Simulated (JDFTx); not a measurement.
**CuO under changes of volume**

One of the cells (8.316 Å³/atom); the others are scaled copies at fixed shape and fractional positions:

```
Cu O
1.0
     2.55255    0.00000    0.00000
     0.00000    2.55255    0.00000
     0.00000    0.00000    2.55255
Cu O
1 1
Cartesian
  0.0000 0.0000 0.0000
  1.2763 1.2763 1.2763
```

Measurements of this composition are mostly on another form, of space group No. 15.

- Program: JDFTx 1.7.0 (patched build)
- Functional: PBE
- Potentials or basis: PseudoDojo-SR-PBE-0.5-standard with smoothed tails
- Cutoff: 1252 eV
- Density cutoff: 10014 eV
- k mesh: 10 × 10 × 10
- Occupations: fermi-dirac, width 0.05 eV
- Spin: no spin polarisation

```csv
volume (Å³/atom),energy over the lowest point (meV/atom),pressure (GPa)
7.817,132.11,39.3
7.983,95.14,32.3
8.149,65.00,26.1
8.316,41.01,20.5
8.482,22.54,15.4
8.648,?,?
8.815,0.00,6.8
```

What does the run at 8.648 Å³/atom give?

Energy over the lowest point 9.03 meV/atom; pressure 10.9 GPa.

Worked out: A Birch-Murnaghan fit of order 3 (a polynomial in V^(-2/3)) to the other rows has no minimum within the range. It gives 9.09 meV/atom at 8.648 Å³/atom, against the run's 9.03, and -dE/dV = 10.8 GPa, against 10.9.

Energies are extrapolated to zero smearing.

Caveats: an odd number of electrons without spin polarisation forces a metal; a magnetic or distorted state may lie lower; the run has no spin polarisation.

Timing: 7 timed runs behind this (PBE equation of state; inputs of 2 atoms) took 43 to 59 s of wall time each (median 44 s), on one thread of Arm Neoverse V2. Launch command: `jdftx -c 1 -i CuO.in -o CuO.out`. The hosts were shared, so the times are rough.
